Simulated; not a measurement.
# Se started on an O site in rocksalt CaO, 64 atoms, charge 0

All numbers come from an electronic-structure code (PAW, plane waves, no spin–orbit coupling) at the single k point (¼, ¼, ¼) without its symmetry partners. The atoms were relaxed with PBEsol in a fixed cell; other functionals are single points on those atoms unless said otherwise. The valence top and gap of the host come from its small cell on a dense mesh, with the band extrema sought between the mesh points, lined up by the mean potential, PBEsol gap 3.54 eV.

Relaxed structure:

```
CELL_PARAMETERS angstrom
9.53520 0.00000 0.00000
0.00000 9.53520 0.00000
0.00000 0.00000 9.53520
ATOMIC_POSITIONS crystal
O 0.24977 0.99990 0.00009
O 0.24977 0.99990 0.50009
O 0.24977 0.49990 0.00010
O 0.74977 0.99990 0.00010
O 0.74977 0.99990 0.50010
O 0.74976 0.49990 0.00010
O 0.74977 0.49989 0.50009
O 0.99954 0.24968 0.00009
O 0.99578 0.24591 0.50013
O 0.99952 0.75015 0.00009
O 0.99571 0.75395 0.50010
O 0.50001 0.24965 0.00010
O 0.50382 0.24583 0.50010
O 0.49999 0.75012 0.00010
O 0.50375 0.75388 0.50007
O 0.99954 0.99989 0.24988
O 0.99952 0.99990 0.75035
O 0.99578 0.49993 0.24611
O 0.99571 0.49990 0.75415
O 0.50002 0.99990 0.24985
O 0.49999 0.99990 0.75032
O 0.50382 0.49990 0.24604
O 0.50375 0.49987 0.75408
O 0.24980 0.24591 0.24611
O 0.24976 0.24584 0.75415
O 0.24976 0.75396 0.24604
O 0.24973 0.75389 0.75408
O 0.74977 0.24967 0.24987
O 0.74977 0.24965 0.75035
O 0.74977 0.75014 0.24985
O 0.74977 0.75012 0.75032
Se 0.24977 0.49990 0.50010
Ca 0.99858 0.99991 0.00011
Ca 0.99546 0.99987 0.50010
Ca 0.99546 0.49990 0.00007
Ca 0.97906 0.49997 0.50016
Ca 0.50094 0.99989 0.00009
Ca 0.50405 0.99992 0.50009
Ca 0.50405 0.49989 0.00012
Ca 0.52047 0.49986 0.50005
Ca 0.24977 0.24561 0.00007
Ca 0.24982 0.22920 0.50016
Ca 0.24976 0.75420 0.00012
Ca 0.24970 0.77061 0.50005
Ca 0.74977 0.24872 0.00011
Ca 0.74974 0.24561 0.50010
Ca 0.74975 0.75108 0.00009
Ca 0.74979 0.75420 0.50010
Ca 0.24977 0.99987 0.24581
Ca 0.24976 0.99992 0.75440
Ca 0.24981 0.49996 0.22939
Ca 0.24971 0.49985 0.77081
Ca 0.74977 0.99991 0.24892
Ca 0.74975 0.99989 0.75128
Ca 0.74974 0.49990 0.24580
Ca 0.74979 0.49990 0.75440
Ca 0.00062 0.25076 0.25096
Ca 0.00054 0.25067 0.74931
Ca 0.00053 0.74912 0.25086
Ca 0.00054 0.74914 0.74933
Ca 0.49897 0.25067 0.25088
Ca 0.49899 0.25068 0.74932
Ca 0.49899 0.74912 0.25088
Ca 0.49891 0.74904 0.74925
```

Chemical potentials μ are those of reference phases of the elements at zero temperature by the same functional (the usual solids, diamond for C, grey Sn, and the molecules H2, N2, O2, F2, Cl2, Br2 and S8).

| functional | E(defect) − E(host) − Σ nμ + q·E_VBM (eV) | monopole (eV) | alignment (eV) | formation energy at E_F = VBM (eV) | moment (μB) | wall time, shared host |
| --- | --- | --- | --- | --- | --- | --- |
| PBEsol | 4.82 | 0.00 | 0.00 | 4.82 | 0 (no spin) | 5.8 s on NVIDIA GB300 (relaxation) |

All elements are taken at their own reference at once; growth conditions shift these energies, within the limits that competing phases set.

One k point and a cell of this size can leave errors of several tenths of an eV in such numbers.
